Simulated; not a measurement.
All numbers below come from DFT PBE, scalar-relativistic, plane waves, PAW. All cells share a 420 eV cutoff and Γ-centred k meshes spaced at most about 0.3 Å⁻¹ (about 0.25 or finer for metals, 2π included). No spin polarisation.

All energies are static (0 K, no zero-point motion).

Two relaxed structures of Be4ZnTe:

A.

```
CELL_PARAMETERS angstrom
3.84203 0.00000 0.00000
-1.92102 3.32730 0.00000
0.00000 0.00000 14.24457
ATOMIC_POSITIONS crystal
Be 0.66365 0.99421 0.81300
Be 0.00579 0.66943 0.81300
Be 0.33057 0.33636 0.81300
Be 0.00000 0.00000 0.68385
Be 0.99421 0.33057 0.18700
Be 0.66943 0.66365 0.18700
Be 0.33636 0.00579 0.18700
Be 0.00000 0.00000 0.31615
Zn 0.66667 0.33333 0.95518
Zn 0.33333 0.66667 0.04482
Te 0.66667 0.33333 0.62133
Te 0.33333 0.66667 0.37867
```

B.

```
CELL_PARAMETERS angstrom
3.94975 0.00000 0.00000
0.00000 5.82588 0.00000
-1.84378 0.00000 7.41044
ATOMIC_POSITIONS crystal
Be 0.72572 0.65783 0.51847
Be 0.12972 0.11104 0.19418
Be 0.87028 0.61104 0.80582
Be 0.27428 0.15783 0.48153
Be 0.19242 0.78634 0.38016
Be 0.43759 0.42725 0.31355
Be 0.56241 0.92725 0.68645
Be 0.80758 0.28634 0.61984
Zn 0.70854 0.01925 0.37167
Zn 0.29146 0.51925 0.62833
Te 0.85307 0.49404 0.11573
Te 0.14693 0.99404 0.88427
```

**Question.** Which form is favoured at zero pressure, and by what margin per atom?

**Answer.** A is lower, by 38 meV/atom. A has space group P-3 (No. 147), 15.2 Å³/atom and no gap on its mesh; B has space group P2_1 (No. 4), 14.2 Å³/atom and no gap. Counting Be or Zn atoms around Te (for each partner element, those within 1.25 times its shortest distance or 1.15 times the sum of covalent radii, where it is the nearest in units of that sum or under 1.3), A has Te 3 and B has Te 5. Even the lower one lies +0.19 eV/atom against the reference forms of the elements (uncorrected), so neither is stable at this level. In A, Be on a site of symmetry 1 is surrounded by 7 Be at 2.19–2.25 Å and 1 Zn at 2.41 Å; Zn has 3 Be at 2.41 Å and 3 Zn at 2.56 Å; Te is surrounded by 3 Be at 2.39 Å; 1 more site not described. In B, around Be on its first site lie 5 Be at 2.15–2.29 Å, 3 Zn at 2.23–2.38 Å and 1 Be at 2.45 Å; Zn has 8 Be at 2.23–2.46 Å and 2 Be at 2.60–2.66 Å; around Te lie 4 Be at 2.47–2.51 Å and 1 Be at 2.73 Å; 3 more sites not described. Origin: A, invented; B, invented, then shaken at random and relaxed again. The lowest form computed isn't among them: it has space group Cm (No. 8), 14.6 Å³/atom and lies 54 meV/atom below the best shown.

Spin–orbit coupling, which can matter for Te, is left out. Cells relaxed within their symmetry can be saddle points. Some types were kept out of the candidates beforehand, so the set may lack a known form.
